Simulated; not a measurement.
**LaGe2Pd2: reading a single point**

```
La Ge Pd
1.0
     0.00000    4.17154    0.00000
     4.17154    0.00000    0.00000
     2.08577    2.08577   -5.23260
La Ge Pd
1 2 2
Direct
  0.00000 0.00000 0.00000
  0.38000 0.38000 0.24000
  0.62000 0.62000 0.76000
  0.75000 0.25000 0.50000
  0.25000 0.75000 0.50000
```

The numbers come from plane-wave PAW DFT: PBE, no spin polarisation, 420 eV, 9×9×9 Γ-centred k points, fermi-dirac occupations (width 0.0495 eV). Nothing was relaxed.

**Question.** What is the formation energy?

**Answer.** -0.78 eV an atom against the elements' usual phases (free molecules for gases, crystals otherwise, with no correction for O₂ or N₂), so it is bound against them; other compounds may still compete. Relaxing would lower it.

**Question.** Which element gives electrons and which takes them?

**Answer.** Bader charges in e: La +1.44, Ge -0.17, Pd -0.55. In the mean La gives up most and Pd takes most.

**Question.** What does the stress say?

**Answer.** The pressure is 10.6 GPa (compression positive), so with the atoms held at these fractions the cell would first expand. The principal stresses 7.2, 12.4, 12.4 GPa differ, so its shape would change too.

**Question.** Where is the largest force?

**Answer.** The largest is on Ge3 (and as large on other atoms): 0.34 eV/Å, components (0.00, 0.00, -0.34). It makes 123° with the line to a nearest neighbour, Pd4 at 2.49 Å.

**Question.** Describe some of the short contacts.

**Answer.** Ge–Pd at 2.49 Å: least valence density 0.44 e/Å³ and ELF 0.36 there. Ge–Ge at 2.51 Å: least valence density 0.41 e/Å³ and ELF 0.58 there. La–Ge at 3.21 Å: least valence density 0.16 e/Å³ and ELF 0.16 there. These are pseudo-fields; inside the PAW spheres they differ from the all-electron ones.

**Question.** What happens at the Fermi level?

**Answer.** It is a metal, with about 3.5 states/eV a cell as the mean within 0.25 eV of the Fermi level, mostly Pd d (34 %), Ge p (30 %) and La d (25 %).

Origin: a known structure type with other elements, at an estimated volume, so it need not be a known compound. Caveats: f levels without a U or exact exchange are poorly placed.

Run time: the run behind this (5 atoms in its input) took 68 s of wall time on one thread (processor not recorded). The program was a development build.
